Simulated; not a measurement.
# Structure optimisation: manganese, omega (AlB2-type)

Computed with DFT, BLYP, plane waves (420 eV) with PAW, scalar-relativistic. (PAW data from PBE, frozen cores regenerated.)

k-point mesh 9×9×13, Fermi-Dirac smearing 0.1 eV, no spin polarisation. Cell and atoms relax.

Starting structure:

```cif
data_structure
_symmetry_space_group_name_H-M 'P 1'
_symmetry_Int_Tables_number 1
_cell_length_a 4.0493
_cell_length_b 4.0493
_cell_length_c 2.4822
_cell_angle_alpha 90.000
_cell_angle_beta 90.000
_cell_angle_gamma 120.000
_cell_volume 35.25
loop_
_atom_site_label
_atom_site_type_symbol
_atom_site_fract_x
_atom_site_fract_y
_atom_site_fract_z
_atom_site_occupancy
Mn1 Mn 0.00000 0.00000 0.00000 1
Mn2 Mn 0.33333 0.66667 0.50000 1
Mn3 Mn 0.66667 0.33333 0.50000 1
```

**Question.** What cell does the relaxation end in?

**Answer.** P6/mmm with a = 3.947 Å, c = 2.489 Å (c/a = 0.631); 11.19 Å³ per atom against 11.75 at the start (-4.7 %).

**Question.** How much energy does the relaxation gain?

**Answer.** 25.0 meV per atom.

Path of the relaxation (the plane waves are chosen anew near the end, which can shift the energy a little):

| step | E − E(final) (meV/atom) | V (Å³/atom) | P (GPa) | max force (eV/Å) |
| --- | --- | --- | --- | --- |
| 0 | 24.98 | 11.750 | -10.82 | 0.000 |
| 1 | 3.31 | 11.330 | -3.02 | 0.000 |
| 2 | 0.01 | 11.159 | 0.76 | 0.000 |
| 3 | -0.12 | 11.188 | 0.13 | 0.000 |
| 4 | -0.12 | 11.194 | 0.00 | 0.000 |
| 5 | 0.00 | 11.194 | -0.02 | 0.000 |

Spin polarisation is off here; a magnetic state may lie lower.

The BLYP relaxation behind this (3 atoms in its input) took 14 s of wall time on 2 threads (processor not recorded). The program was a development build.
